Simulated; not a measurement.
An input:

```yaml
crystal:
  lattice:
    - [4.8592584389, 0.0, 0.0]
    - [-2.4296292195, 4.2082412517, 0.0]
    - [0.0, 0.0, 2.8911566791]
  atoms:
    - { symbol: Cd, position: [0.0, 0.0, 0.0] }
    - { symbol: Cd, position: [0.3333333333, 0.6666666667, 0.5] }
    - { symbol: Cd, position: [0.6666666667, 0.3333333333, 0.5] }
hamiltonian:
  xc: lda
  pseudopotentials:
    kind: paw
    paw:
      Cd: "pseudopotentials/Cd.paw"
basis:
  ecutwfc: 420
  fft_grid_basis: typed
kpoints:
  mp_grid: { grid: [8, 8, 12], shift: [0, 0, 0] }
magnetization:
  spin_polarized: false
scf:
  occupations: { method: fermi_dirac, width: 0.1 }
  lower_state_search: "off"
output:
  stress: true
  write_density: true
  write_potential: true
  elf: true
  volumetric_format: npy
```

Terminal output

```
Warning: the record states the generating functional pbe (its physics header spells it `PBE`), which answers neither for hamiltonian.xc's functional nor for the lda family's — results may be inconsistent (PPs are generated against a specific XC)
Engine: dft, aarch64-unknown-linux-gnu
Pseudopotentials: kind: paw
Pseudopotential: Cd, paw, valence charge 20, recommended cutoff 420 eV (normal) 
Functional definition: SPW92
  exchange = slater_x
  correlation = pw_c
Crystal: 3 atoms, lattice volume = 59.121 Å³
Basis set: ecut = 420 eV, 1143 PW (Γ)
Bands: 36, of which v1, the nominal top of the filled ones, is band 30 counted from 1 (29 counted from 0)
Symmetry: 24 space group operations
Space group: P6/mmm (ITA 191), of the structure as read, at distance tolerance 3.9e-5 Å
k-points: 70 of 768
Non-local potential: Cd, projectors of the file, l = 0: 3, l = 1: 2, l = 2: 2, l = 3: 1
PAW form: soft (Blöchl's): semilocal exchange-correlation on the pseudo side does not see the compensation charge
PAW frozen core: Cd, regenerated for the run's functional, and the local potential with it (the file was generated under x = pbe(κ = 0.804, μ = 0.2195149727645171), c = pbe(β = 0.06672455060314922))
PAW one-centre angular grid: Cd, 590 points (default); XC on 64 Gauss nodes
Initial density: superposition of atomic densities (neutral atoms: chi_scale 0, normalization atom), corrected by the library's trained network
Initial wavefunctions: pseudopotential atomic-orbital guess
Functional: x = slater, c = lda
SCF iter   1: F=—  HF=-24353.391739 eV  |F-HF|=—  |Δ(HF+E_count)|=         —  Δρ=1.03e-2  dr2=4.20e-2  ethr=1.77e-3  ⟨swp⟩=5.9  Hψ=9080  notcnv=0  defer=11
SCF iter   2: F=—  HF=-24353.378994 eV  |F-HF|=—  |Δ(HF+E_count)|=   1.27e-2  Δρ=3.40e-3  dr2=3.93e-3  ethr=6.99e-5  ⟨swp⟩=2.2  Hψ=4394  notcnv=0  defer=10
SCF iter   3: F=—  HF=-24353.377951 eV  |F-HF|=—  |Δ(HF+E_count)|=   1.04e-3  Δρ=1.09e-3  dr2=2.50e-4  ethr=6.54e-6  ⟨swp⟩=2.0  Hψ=3545  notcnv=0  defer=10
SCF iter   4: F=—  HF=-24353.377953 eV  |F-HF|=—  |Δ(HF+E_count)|=   2.40e-6  Δρ=1.14e-4  dr2=1.01e-5  ethr=4.16e-7  ⟨swp⟩=2.5  Hψ=4118  notcnv=0  defer=11
SCF iter   5: F=—  HF=-24353.377943 eV  |F-HF|=—  |Δ(HF+E_count)|=   1.04e-5  Δρ=2.54e-5  dr2=5.00e-7  ethr=1.68e-8  ⟨swp⟩=2.0  Hψ=2858  notcnv=0  defer=10
SCF iter   6: F=-24353.377943 eV  HF=-24353.377943 eV  |F-HF|=1.69e-8  |Δ(HF+E_count)|=   1.02e-7  Δρ=5.88e-6  dr2=2.26e-8  ethr=1.67e-10  ⟨swp⟩=9.7  Hψ=14841  notcnv=0
SCF 1 converged in 6 iterations: F = -24353.377943 eV  dr2 = 2.26e-8
SCF converged after 6 iterations
Free energy (F): -24353.377943 eV
Harris-Foulkes:  -24353.377943 eV  (|F-HF|=1.69e-8)
Internal energy: -24353.346587 eV  (E = F + TS)
E sigma→0 (E₀):  -24353.362265 eV
Entropy (-TS):   -0.031356 eV (-10.452 meV/atom)
Fermi energy:    16.215823 eV
--- Per-component energies (eV) ---
  E_band       = -1102.928535
  E_kinetic    = 1519.023616
  E_local      = -8346.924849  (includes V_loc(G=0)·N_el)
  E_nonlocal   = 117.990531
  E_hartree    = 3946.576367
  E_xc         = -529.965607
  E_vxc        = -668.618720  (∫ρ·V_xc dr)
  E_paw        = -11837.939963  (= ΣΔE_a)
  E_vpaw       = -1617.562040  (= ΣTr[D̂ρ^β])
  E_aug_tail   = 0.000029  (compensation charges beyond the density's cutoff)
  E_ewald      = -9224.406417
  E_core_change = 2.299706  (= ΣΔE_core)
  E_smearing   = -0.031356  (= −TS)
  E_closure    = -0.000000  (closes the sum)
  Σ components = -24353.377943   (vs F -24353.377943, Δ=0.00e0)
--- Stress (GPa, compression-positive) ---
        3.156562      -0.000000       0.000000
       -0.000000       3.156562       0.000000
        0.000000       0.000000       2.420132
  P = ⅓ Tr σ = 2.9111 GPa (29.111 kbar)
--- Band table (eV; the first three rows and the last of 70) ---
  k-point 0: bands = ["-86.8850", "-86.8770", "-86.8531", "-48.0398", "-48.0398", "-47.9966", "-47.9966", "-47.9874", "-47.9772", "-47.9708", "-47.9708", "-47.9655", "5.7665", "6.4045", "6.4582", "6.4961", "6.6825", "6.6825", "6.8627", "6.8627", "6.8976", "6.8976", "7.1729", "7.1729", "7.1935", "7.1935", "7.7679", "7.7679", "16.5281", "16.7729", "16.9046", "16.9046", "16.9086", "16.9086", "24.6644", "29.7121"]
  k-point 1: bands = ["-86.8848", "-86.8767", "-86.8529", "-48.0396", "-48.0396", "-47.9960", "-47.9960", "-47.9909", "-47.9807", "-47.9709", "-47.9709", "-47.9692", "5.8388", "6.5233", "6.5568", "6.5990", "6.6680", "6.6680", "6.7963", "6.7963", "6.8185", "6.8185", "7.2105", "7.2105", "7.2328", "7.2328", "7.7417", "7.7417", "16.6073", "16.8534", "17.0500", "17.0500", "17.0766", "17.0766", "23.3600", "31.0180"]
  k-point 2: bands = ["-86.8841", "-86.8761", "-86.8523", "-48.0387", "-48.0387", "-48.0004", "-47.9940", "-47.9940", "-47.9902", "-47.9792", "-47.9714", "-47.9714", "6.0305", "6.5443", "6.5443", "6.6440", "6.6440", "6.6738", "6.7623", "6.7623", "6.8323", "7.1071", "7.2168", "7.2168", "7.3243", "7.3243", "7.6864", "7.6864", "16.8567", "17.1034", "17.4669", "17.4669", "17.5629", "17.5629", "21.0400", "29.6702"]
  k-point 69: bands = ["-86.8782", "-86.8771", "-86.8499", "-48.0445", "-48.0363", "-48.0343", "-48.0177", "-48.0114", "-48.0047", "-47.9784", "-47.9755", "-47.9749", "5.9795", "6.2288", "6.3251", "6.4782", "6.4860", "6.5651", "6.6747", "6.8530", "7.0368", "7.0822", "7.2905", "7.7741", "7.7819", "7.9325", "7.9386", "14.1068", "14.9161", "15.3089", "15.6071", "16.0921", "16.6775", "22.5534", "23.1595", "24.8760"]
```

Run time: the run behind this (3 atoms in its input) took 4.7 s on 2 threads (processor not recorded). The program was a development build.
